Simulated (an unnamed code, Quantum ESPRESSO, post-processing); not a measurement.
# LiCl(001): dielectric constant from slabs in a field, part 3 of 7

How well do thin films like LiCl(001), 5 layers screen a field, with the ions clamped and free?

Quantum ESPRESSO 7.5; plane-wave DFT, PBEsol, GBRV ultrasoft pseudopotentials; geometry by the unnamed code with PAW datasets.

So far. Step 3 (SCF with pw.x, 5 layers: no field): The run needed 12 iterations to bring the estimated error under 1e-10 Ry; the largest force on any atom, held or free, is 0.10 eV/Å. Step 4 (Electrostatic potential, 5 layers): The vacuum is flat to 0.1 meV/Å, so its level is well defined. Inside the slab the curve depends on the local part of the pseudopotentials; only the vacuum level has a meaning of its own.

### 5. SCF with pw.x, 5 layers: field 0.1 V/Å

With the ions clamped, only the electrons screen the field of 0.1 V/Å.

The input, n5.f1.in:

```
&control
  prefix = 'n5.f1'
  outdir = './out'
  pseudo_dir = './pseudo'
  calculation = 'scf'
  tprnfor = .true.
  tefield = .true.
  dipfield = .true.
/
&system
  ibrav = 0
  nat = 10
  ntyp = 2
  ecutwfc = 40
  ecutrho = 200
  occupations = 'fixed'
  edir = 3
  emaxpos = 0.97
  eopreg = 0.04
  eamp = 0.00194469
/
&electrons
  conv_thr = 1e-10
  mixing_beta = 0.5
  electron_maxstep = 120
/
ATOMIC_SPECIES
  Li  6.9400  li_pbesol_v1.4.uspp.F.UPF
  Cl  35.4500  cl_pbesol_v1.4.uspp.F.UPF
CELL_PARAMETERS angstrom
  3.64159992310000 0.00000000000000 0.00000000000000
  0.00000000000000 3.64159992310000 0.00000000000000
  0.00000000000000 0.00000000000000 26.30000000000000
ATOMIC_POSITIONS crystal
  Li  0.000000000000 0.000000000000 0.309494161019
  Cl  0.500000000000 0.500000000000 0.302332766169
  Li  0.500000000000 0.500000000000 0.399846372472
  Cl  -0.000000000000 0.000000000000 0.402359854742
  Li  -0.000000000000 0.000000000000 0.499999999836
  Cl  0.500000000000 0.500000000000 0.499999998092
  Li  0.500000000000 0.500000000000 0.600153628356
  Cl  -0.000000000000 0.000000000000 0.597640145242
  Li  0.000000000000 0.000000000000 0.690505840486
  Cl  0.500000000000 0.500000000000 0.697667233587
K_POINTS automatic
  6 6 1 0 0 0
```

The run is started by

```bash
$ OMP_NUM_THREADS=1 mpirun -n 8 pw.x -nk 2 -in n5.f1.in > n5.f1.out
```

The log of the run:

```text
[banner, memory and clock lines left out]
Program PWSCF v.7.5 starts
[citation notice left out]

[...]
bravais-lattice index     =            0
     lattice parameter (alat)  =       6.8816  a.u.
     unit-cell volume          =    2353.6225 (a.u.)^3
     number of atoms/cell      =           10
     number of atomic types    =            2
     number of electrons       =        50.00
     number of Kohn-Sham states=           25
     kinetic-energy cutoff     =      40.0000  Ry
     charge density cutoff     =     200.0000  Ry
     scf convergence threshold =      1.0E-10
     mixing beta               =       0.5000
     number of iterations used =            8  plain     mixing
     Exchange-correlation= SLA  PW   PSX  PSC
                           (   1   4  10   8   0   0   0)

[...]
PseudoPot. # 1 for Li read from file:
     ./pseudo/li_pbesol_v1.4.uspp.F.UPF
     Pseudo is Ultrasoft, Zval =  3.0
     Generated by new atomic code, or converted to UPF format
     Using radial grid of  751 points,  5 beta functions with:
                l(1) =   0
                l(2) =   0
                l(3) =   0
                l(4) =   1
                l(5) =   1
     Q(r) pseudized with 10 coefficients,  rinner =    1.150   1.150   1.150

     PseudoPot. # 2 for Cl read from file:
     ./pseudo/cl_pbesol_v1.4.uspp.F.UPF
     Pseudo is Ultrasoft + core correction, Zval =  7.0
     Generated by new atomic code, or converted to UPF format
     Using radial grid of  909 points,  6 beta functions with:
                l(1) =   0
                l(2) =   0
                l(3) =   1
                l(4) =   1
                l(5) =   2
                l(6) =   2
     Q(r) pseudized with  8 coefficients,  rinner =    1.300   1.300   1.300
                                                       1.300   1.300

     atomic species   valence    mass     pseudopotential
     Li                3.00     6.94000     Li( 1.00)
     Cl                7.00    35.45000     Cl( 1.00)

     No symmetry found

[...]
number of k points=    20
[...]
Dense  grid:   112371 G-vectors     FFT dimensions: (  32,  32, 225)

     Smooth grid:    80329 G-vectors     FFT dimensions: (  27,  27, 216)

     Initial potential from superposition of free atoms

     starting charge      47.7459, renormalised to      50.0000

     negative rho (up, down):  8.212E-02 0.000E+00

     Adding external electric field

     Computed dipole along edir(3) :
        Dipole               -0.0000 Ry au,         -0.0000 Debye
        Dipole field         -0.0000 Ry au,

        E field amplitude [Ha a.u.]:  1.9447E-03
        Potential amp.        0.1856 Ry
        Total length         47.7118 bohr

     Starting wfcs are   45 randomized atomic wfcs

     Self-consistent Calculation

     iteration #  1     ecut=    40.00 Ry     beta= 0.50
     Davidson diagonalization with overlap
     ethr =  1.00E-02,  avg # of iterations =  1.0

     Threshold (ethr) on eigenvalues was too large:
     Diagonalizing with lowered threshold

     Davidson diagonalization with overlap
     ethr =  1.96E-04,  avg # of iterations =  3.0

     negative rho (up, down):  7.857E-02 0.000E+00

     Adding external electric field

     Computed dipole along edir(3) :
        Dipole                0.1771 Ry au,          0.4502 Debye
        Dipole field          0.0009 Ry au,

        E field amplitude [Ha a.u.]:  1.9447E-03
        Potential amp.        0.0953 Ry
        Total length         47.7118 bohr

     total energy              =    -239.19201872 Ry
     estimated scf accuracy    <       0.11342003 Ry

     iteration #  2     ecut=    40.00 Ry     beta= 0.50
[...]
negative rho (up, down):  7.621E-02 0.000E+00

[...]
Dipole                0.1421 Ry au,          0.3612 Debye
[...]
E field amplitude [Ha a.u.]:  1.9447E-03
[...]
total energy              =    -239.18907433 Ry
     estimated scf accuracy    <       0.01837946 Ry

     iteration #  3     ecut=    40.00 Ry     beta= 0.50
[...]
negative rho (up, down):  7.602E-02 0.000E+00

[...]
Dipole                0.1157 Ry au,          0.2942 Debye
[...]
E field amplitude [Ha a.u.]:  1.9447E-03
[...]
total energy              =    -239.19277432 Ry
     estimated scf accuracy    <       0.00088240 Ry

     iteration #  4     ecut=    40.00 Ry     beta= 0.50
[...]
negative rho (up, down):  7.598E-02 0.000E+00

[...]
Dipole                0.1245 Ry au,          0.3164 Debye
[...]
E field amplitude [Ha a.u.]:  1.9447E-03
[...]
total energy              =    -239.19327879 Ry
     estimated scf accuracy    <       0.00010153 Ry

     iteration #  5     ecut=    40.00 Ry     beta= 0.50
[...]
negative rho (up, down):  7.585E-02 0.000E+00

[...]
Dipole                0.1211 Ry au,          0.3077 Debye
[...]
E field amplitude [Ha a.u.]:  1.9447E-03
[...]
total energy              =    -239.19335159 Ry
     estimated scf accuracy    <       0.00002925 Ry

     iteration #  6     ecut=    40.00 Ry     beta= 0.50
[...]
negative rho (up, down):  7.575E-02 0.000E+00

[...]
Dipole                0.1241 Ry au,          0.3155 Debye
[...]
E field amplitude [Ha a.u.]:  1.9447E-03
[...]
total energy              =    -239.19336491 Ry
     estimated scf accuracy    <       0.00000366 Ry

[...]
iteration # 10     ecut=    40.00 Ry     beta= 0.50
[...]
negative rho (up, down):  7.568E-02 0.000E+00

[...]
Dipole                0.1229 Ry au,          0.3123 Debye
[...]
E field amplitude [Ha a.u.]:  1.9447E-03
[...]
total energy              =    -239.19336661 Ry
     estimated scf accuracy    <       0.00000003 Ry

     iteration # 11     ecut=    40.00 Ry     beta= 0.50
[...]
negative rho (up, down):  7.568E-02 0.000E+00

[...]
Dipole                0.1229 Ry au,          0.3123 Debye
[...]
E field amplitude [Ha a.u.]:  1.9447E-03
[...]
total energy              =    -239.19336661 Ry
     estimated scf accuracy    <       0.00000001 Ry

     iteration # 12     ecut=    40.00 Ry     beta= 0.50
[...]
negative rho (up, down):  7.568E-02 0.000E+00

[...]
Dipole                0.1229 Ry au,          0.3124 Debye
[...]
E field amplitude [Ha a.u.]:  1.9447E-03
[...]
total energy              =    -239.19336661 Ry
     estimated scf accuracy    <          2.9E-09 Ry

     iteration # 13     ecut=    40.00 Ry     beta= 0.50
[...]
negative rho (up, down):  7.568E-02 0.000E+00

[...]
Dipole                0.1228 Ry au,          0.3122 Debye
[...]
E field amplitude [Ha a.u.]:  1.9447E-03
[...]
End of self-consistent calculation

          k = 0.0000 0.0000 0.0000 (  9997 PWs)   bands (ev):

   -45.9966 -45.8126 -45.6889 -45.6762 -45.6350 -16.2066 -15.9956 -15.6728
   -15.5214 -15.2714  -5.5765  -4.9946  -4.0831  -3.9226  -3.9226  -3.6671
    -3.6671  -3.4507  -3.2935  -3.2935  -3.0617  -3.0617  -2.9881  -2.8261
    -2.8261

          k = 0.0000 0.1667 0.0000 ( 10016 PWs)   bands (ev):

   -45.9964 -45.8123 -45.6886 -45.6760 -45.6347 -16.1301 -15.9317 -15.6321
   -15.5063 -15.2448  -5.4421  -5.0273  -4.5079  -4.2580  -3.8760  -3.8058
    -3.7878  -3.5662  -3.4776  -3.3698  -3.2230  -3.0753  -3.0227  -2.9335
    -2.7921

[...]
highest occupied level (ev):    -2.6932

!    total energy              =    -239.19336661 Ry
     estimated scf accuracy    <          8.7E-11 Ry

     The total energy is the sum of the following terms:
     one-electron contribution =   -1525.32165501 Ry
     hartree contribution      =     766.10851146 Ry
     xc contribution           =     -63.58850329 Ry
     ewald contribution        =     583.60867739 Ry
     electric field correction =      -0.00039716 Ry

     convergence has been achieved in  13 iterations

     negative rho (up, down):  7.568E-02 0.000E+00

     Forces acting on atoms (cartesian axes, Ry/au):

     atom    1 type  1   force =    -0.00000008    0.00000014    0.00234159
     atom    2 type  2   force =    -0.00000005   -0.00000002    0.00265365
     atom    3 type  1   force =     0.00000003   -0.00000002    0.00144356
     atom    4 type  2   force =    -0.00000008   -0.00000002   -0.00127575
     atom    5 type  1   force =     0.00000001   -0.00000017    0.00152856
     atom    6 type  2   force =    -0.00000013   -0.00000007   -0.00152700
     atom    7 type  1   force =    -0.00000004    0.00000016    0.00162575
     atom    8 type  2   force =    -0.00000003   -0.00000000   -0.00177508
     atom    9 type  1   force =     0.00000028    0.00000013    0.00044178
     atom   10 type  2   force =     0.00000010   -0.00000012   -0.00545707

     Total force =     0.007528     Total SCF correction =     0.000033

[...]
```

This step gave:

* free energy: -3254.3915 eV
* dipole along the normal: 0.06500 e·Å
* valence top, on the run's zero: -2.693 eV

### 6. Electrostatic potential, 5 layers

The input, n5.f1.pot.in:

```
&inputpp
  prefix = 'n5.f1'
  outdir = './out'
  filplot = 'n5.f1.pot.dat'
  plot_num = 11
/
```

The run is started by

```bash
$ OMP_NUM_THREADS=1 mpirun -n 8 pp.x -in n5.f1.pot.in > n5.f1.pot.out
```

Read from the output:

```
slope of the potential above                                          : 0.1000 eV/Å
upper vacuum line continued to the top atoms, over the valence top    : 7.008 eV
slope of the potential below                                          : 0.09999 eV/Å
lower vacuum line continued to the bottom atoms, over the valence top : 6.856 eV
```

The slope in the vacuum is 0.100 eV/Å for an applied 0.10 V/Å, as it should be.

Each curve counts from the valence top of its own run.

The potential energy (potential at 0.0 V/Å) oscillates, so the rows of the table below give means over windows of 2.57 Å about each position, cut where the curve ends. Its maxima inside the range that stand out by 2 % of the span (Å: eV): 9.2: 5.43, 11.8: 5.69, 14.5: 5.69, 17.1: 5.43. Its minima: 7.9: -9.70, 10.5: -9.84, 13.2: -9.71, 15.8: -9.84, 18.4: -9.70.

The runs together. Table of potential energy by z; means over each step:

| z (Å) | potential at 0.0 V/Å (eV) | potential at 0.1 V/Å (eV) |
| --- | --- | --- |
| 1.28 | 7.10 | 6.21 |
| 3.85 | 7.10 | 6.45 |
| 6.42 | 5.11 | 4.69 |
| 8.99 | -0.266 | -0.576 |
| 11.56 | -0.244 | -0.468 |
| 14.13 | -0.218 | -0.357 |
| 16.70 | -0.344 | -0.396 |
| 19.27 | 1.55 | 1.59 |
| 21.84 | 7.10 | 7.35 |
| 24.41 | 7.10 | 7.60 |

### 7. Clamped-ion dielectric constant from the field inside the slab, 5 layers

This step gave:

```
change of slope in the vacuum : 0.10000 eV/Å
polarisability a cell         : 9.360 Å³
sheet polarisability 4πα/A    : 8.869 Å
change of slope inside        : 0.03331 eV/Å
dielectric constant           : 3.002
```

Running mean over one layer period, set to zero at the slab's centre. Change of the potential energy, second field less first against z:

z (Å), change of the potential energy, second field less first (eV) and a bar from the least value:
```
        0     -0.176 ###########
        1     -0.670 
        2     -0.669 
        3     -0.569 ##
        4     -0.469 #####
        5     -0.370 #######
        6     -0.278 #########
        7     -0.210 ###########
        8     -0.168 ###########
        9     -0.136 ############
       10     -0.103 #############
       11     -0.070 ##############
       12     -0.036 ##############
       13     -0.003 ###############
       14      0.030 ################
       15      0.064 #################
       16      0.097 ##################
       17      0.130 ##################
       18      0.162 ###################
       19      0.199 ####################
       20      0.259 #####################
       21      0.346 #######################
       22      0.444 #########################
       23      0.544 ############################
       24      0.644 ##############################
       25      0.549 ############################
       26     -0.003 ###############
```

ε = 0.1000 / 0.0333 = 3.00.

[end of part 3 of 7]

[Logs are printed without paths, hosts, clocks, repeated set-up lines and the standing remarks that a program may print on its own settings, such as how far it seeks lower states.]

[Hosts, paths, dates, database ids (printed as entryN), source tags and the programs' standing remarks are cut or masked in the printed files.]

[Maps of the electrostatic potential energy from the unnamed code leave out the sawtooth potential of an applied field or a dipole correction, so their vacuum need not be flat; planar profiles and work functions include it.]
